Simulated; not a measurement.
RbCl (rocksalt) under strain

RbCl in the rocksalt structure, relaxed with r2SCAN in a PAW code. Space group Fm-3m (No. 225), cubic; a = 6.612 Å in the conventional setting, 36.13 Å³ an atom. Around Rb lie 6 Cl at 3.31 Å; around Cl lie 6 Rb at 3.31 Å.

The axes x, y and z are those of this cell:
```xyz
2
Lattice="0.0000 3.3058 3.3058 3.3058 0.0000 3.3058 3.3058 3.3058 0.0000" Properties=species:S:1:pos:R:3 pbc="T T T"
Rb    0.0000    0.0000    0.0000
Cl    3.3058    3.3058    3.3058
```

Unstrained: PBE gives a direct gap of 4.957 eV at Γ. With r2SCAN the gap is 5.556 eV and direct, at Γ. The HSE06 gap is direct at Γ: 6.250 eV. Meshes: PBE 6×6×6, r2SCAN 6×6×6, HSE06 4×4×4. Strains are changes of length per length, and xy shears are angles. After each strain the atoms were relaxed again with r2SCAN within the symmetry that the strain leaves, so tilts or polar shifts that break it weren't tested; points keep the names that they have in the unstrained zone. No spin polarisation and no zero-point or thermal motion.

Changes of the least gap in eV (an overlap counts as a negative gap):

| strain | volume change (%) | space group | PBE | r2SCAN | HSE06 | energy rise, r2SCAN (meV/atom) |
| --- | --- | --- | --- | --- | --- | --- |
| uniaxial -2.88 % along x | -2.9 | I4/mmm | +0.061 | +0.059 | +0.067 | 4.5 |
| xy shear, engineering strain (angle) +0.61 % | 0.0 | Immm | -0.004 | -0.004 | -0.004 | 0.0 |
| epitaxial +2.39 % in the xy plane, free normal strain -0.61 % | +4.2 | I4/mmm | -0.151 | -0.154 | -0.160 | 4.9 |

Uniaxial -2.88 % along x, other directions held. HSE06: the gap goes from 6.250 to 6.317 eV (+0.067 eV); with r2SCAN the top three valence levels at Γ, degenerate before, become 1+2 from the top over 47 meV. Stress change with r2SCAN, compression positive: xx +1.44, yy +0.15, zz +0.15 GPa.

Xy shear, engineering strain (angle) +0.61 %. HSE06: the gap goes from 6.250 to 6.246 eV (-0.004 eV). Stress change with r2SCAN, compression positive: xx 0.00, yy 0.00, zz 0.00, xy -0.03 GPa.

Epitaxial +2.39 % in the xy plane, free normal strain -0.61 %. HSE06: the gap goes from 6.250 to 6.090 eV (-0.160 eV); with r2SCAN the top three valence levels at Γ, degenerate before, become 1+2 from the top over 33 meV. Stress change with r2SCAN, compression positive: xx -0.88, yy -0.88, zz +0.01 GPa.

The meshes of the hybrids are coarse, so their gaps aren't converged to the digits shown.

The splittings at Γ are without spin-orbit coupling, which regroups them where it is of like size or larger.

Wall times with 2 atoms in the input: PBE single point (4 runs), 0.62 to 0.85 s each; r2SCAN single point (4 runs), 1.6 to 2.1 s each; HSE06 single point (4 runs), 8.8 to 16 s each. They ran on 2 to 4 threads of AMD EPYC 7R13 (Zen 3), where recorded. Launch command of the longest: `dft run input.yaml --threads 2 --pin off --max-ram 2211MiB --backend cpu --events-out ev --progress --plain --runs-dir out`. Each time covers all that its run computed. Some hosts were shared with other jobs. The program was a development build.
